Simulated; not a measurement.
Theory: DFT PBE, scalar-relativistic, plane waves, PAW. All cells share a 420 eV cutoff and Γ-centred k meshes spaced at most about 0.3 Å⁻¹ (2π included). No spin polarisation.

These are static total energies at zero pressure.

Compare these two cells of AsSe3, each relaxed at this level.

A.

```
As Se
1.0
     1.89685    1.09515   16.44559
    -1.89685    1.09515   16.44559
     0.00000   -2.19029   16.44559
As Se
2 6
Direct
  0.36934 0.36934 0.36934
  0.63066 0.63066 0.63066
  0.73241 0.73241 0.73241
  0.13525 0.13525 0.13525
  0.26759 0.26759 0.26759
  0.86475 0.86475 0.86475
  0.00000 0.00000 0.00000
  0.50000 0.50000 0.50000
```

B.

```
As Se
1.0
     8.04687    0.00000    0.00000
    -4.02344    6.96880    0.00000
     0.00000    0.00000    4.46602
As Se
2 6
Cartesian
  0.0000 4.6459 2.6814
  4.0234 2.3229 1.7847
  1.8067 2.4882 0.6261
  2.2167 4.4806 3.8399
  -0.9652 6.6482 3.8399
  4.9887 0.3206 0.6261
  -1.2515 2.8088 3.8399
  5.2749 4.1600 0.6261
```

Problem. Which would you expect to be lower, and how large is the difference?

Solution. A is lower, by 75 meV/atom. A has space group R-3m (No. 166), 25.6 Å³/atom and a gap of 0.41 eV on its mesh; B has space group P-3 (No. 147), 31.3 Å³/atom and a gap of 0.37 eV. Counting Se atoms around As (those within 1.25 times the shortest such distance or 1.15 times the sum of covalent radii), A has As 6 and B has As 3. B holds Se–Se pairs (shortest 2.39 Å); in A the shortest Se–Se distance is 2.68 Å, near bonding range too. In A, As has 3 Se at 2.64 Å and 3 Se at 2.82 Å; around Se on a site of symmetry 3m lie 3 As at 2.64 Å; around Se on a second site of symmetry 3m lie 3 Se at 2.68 Å; 2 more sites not described. In B, As is surrounded by 3 Se at 2.51 Å; Se is surrounded by 1 Se at 2.39 Å and 1 As at 2.51 Å. Both come from invented guesses.

Weakly bound directions are ill-defined at this level, which has no dispersion term (R-3m, P-3), and this can change margins and order among such cells. Kohn–Sham gaps at this level usually fall short of measured ones. Cells relaxed within their symmetry can be saddle points.

A lies 75 meV/atom below B, although B is the cell that satisfies ordinary valence rules, with pyramidal As and two-coordinate Se. The likely reason is strain in B: inversion centres at the Se–Se midpoints force the As–Se–Se–As units to be trans-planar, whereas dichalcogenide links prefer a dihedral near a right angle, which reduces lone-pair repulsion.

A has largely separated into As2Se3-like quintuple layers and triple layers of pure Se. Its long As–Se and Se–Se contacts suggest electron-rich, multicentre p bonding rather than normal two-electron bonds. Such Se slabs are foreign to elemental selenium, which forms chains and rings, and PBE's tendency to favour delocalised bonding may contribute to A's advantage.

The ordering therefore doesn't show that AsSe3 prefers octahedral As, since a pyramidal network free to twist about its Se–Se bonds could well fall lower than B. Nor does it show that A would survive against decomposition into As2Se3 and selenium.
